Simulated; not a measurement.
# ThS (NiAs type): equation of state and elastic constants

An exercise on one series of results from a longer session: the logs are not shown, and one member is left open.

Program: an electronic-structure code. Level of theory: DFT LDA, scalar-relativistic, plane waves, PAW. These are calculated values, not measurements.

**The structure to begin with**

The structure is hexagonal, space group P6_3/mmc (No. 194). Conventional cell: a = 3.629 Å, b = 3.629 Å, c = 7.892 Å, α = 90.00°, β = 90.00°, γ = 120.00°. Th (site symmetry -3m) has 6 S at 2.88 Å as nearest neighbours. S (site symmetry -6m2) is surrounded by 6 Th at 2.88 Å.

Structure file:

```cif
data_structure
_symmetry_space_group_name_H-M 'P6_3/mmc'
_symmetry_Int_Tables_number 194
_cell_length_a 3.6293
_cell_length_b 3.6293
_cell_length_c 7.8921
_cell_angle_alpha 90.000
_cell_angle_beta 90.000
_cell_angle_gamma 120.000
_cell_volume 90.03
loop_
_atom_site_label
_atom_site_type_symbol
_atom_site_symmetry_multiplicity
_atom_site_Wyckoff_symbol
_atom_site_fract_x
_atom_site_fract_y
_atom_site_fract_z
_atom_site_occupancy
Th1 Th 2 a 0.00000 0.00000 0.00000 1
S1 S 2 c 0.33333 0.66667 0.25000 1
```

This cell comes from an earlier session at LDA: 22.506 Å³/atom at 0.00 GPa, on a 10×10×4 mesh.

Volume factors to run: 0.980, 1.020, 0.960, 1.040.

Set-up of the first run:

input.yaml reads:

```yaml
crystal:
  lattice:
    - [3.6049273749, 0.0, 0.0]
    - [-1.8024636875, 3.1219586855, 0.0]
    - [0.0, 0.0, 7.839140864]
  atoms:
    - { symbol: Th, position: [0.0, 0.0, 0.0] }
    - { symbol: Th, position: [0.0, 0.0, 0.5] }
    - { symbol: S, position: [0.3333333333, 0.6666666667, 0.25] }
    - { symbol: S, position: [0.6666666667, 0.3333333333, 0.75] }
basis:
  ecutwfc: 420
  ecutrho_ratio: 4
kpoints:
  mp_grid: { grid: [10, 10, 4] }
hamiltonian:
  xc: lda
scf:
  occupations: { method: gaussian, width: 0.05 }
output:
  forces: true
  stress: true
  eigenvalues: true
relax:
  f_tol: 0.01
  max_steps: 40
  cell: { stress_tol: 0.1, fix: [volume] }
```

Steps of the session up to this table: At 0.980 of the relaxed volume; At 1.020 of the relaxed volume; At 0.960 of the relaxed volume; At 1.040 of the relaxed volume.

One table of the session follows, with a row left open; its other results are not shown here.

It belongs to the step «The fit». 

```
volume (Å³/atom)  energy (meV/atom)  pressure (GPa)
          21.606              13.64            5.03
          22.056                  ?               ?
          22.506               0.00            0.00
          22.957               3.16           -2.19
          23.407              12.17           -4.17
```

Q: Estimate the row for volume (Å³/atom) = 22.056 from the others.

Worked estimate for «energy (meV/atom)». A straight line through the neighbours (21.606, 13.64) and (22.506, 0.00) gives 13.64 + (0.00 − 13.64) × (22.056 − 21.606) / (22.506 − 21.606) = 6.82; a parabola fitted to 3 rows on both sides gives 3.50.

As computed: energy (meV/atom): 3.28; pressure (GPa): 2.39. In «energy (meV/atom)» the line misses by +3.54 and the parabola by +0.22.

Wall times with 4 atoms in the input, where recorded: LDA fixed-volume relaxation (4 runs), 11 to 13 s each on 4 threads of Arm Neoverse N1; LDA single point, 13 s on 4 threads of Arm Neoverse N1; LDA elastic-constant run, 1.7 min on 4 threads (processor not recorded). The times give a sense of scale, and aren't a controlled comparison. Some hosts were shared with other jobs. The program was a development build.
